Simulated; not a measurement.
TiAs (zincblende type), DFT, PBE, PAW with the program's default frozen-core files, scalar-relativistic, on 1 thread of Arm Neoverse V2 (shared host).

Command: `dft run input.yaml --threads 1 --pin off --max-ram 2048MiB --backend cpu --events-out ev --progress --plain --runs-dir out`

```yaml
crystal:
  lattice:
    - [0.0, 2.2101608611, 2.2101608611]
    - [2.2101608611, 0.0, 2.2101608611]
    - [2.2101608611, 2.2101608611, 0.0]
  atoms:
    - { symbol: Ti, position: [0.0, 0.0, 0.0] }
    - { symbol: As, position: [0.25, 0.25, 0.25] }
kpoints:
  mp_grid: { grid: [11, 11, 11] }
scf:
  occupations: { method: fermi_dirac, width: 0.1 }
hamiltonian:
  xc: pbe
  pseudopotentials: { kind: paw }
output:
  forces: true
  stress: true
  eigenvalues: true
  populations: true
```

Task: How large is the problem that the program sets up?

Result: 56 irreducible k-points, 411 plane waves at Γ, 18 bands.

Task: About how long does it take?

Result: 3.7 s of wall time for 6 SCF iterations. Times on shared machines scatter by tens of per cent.
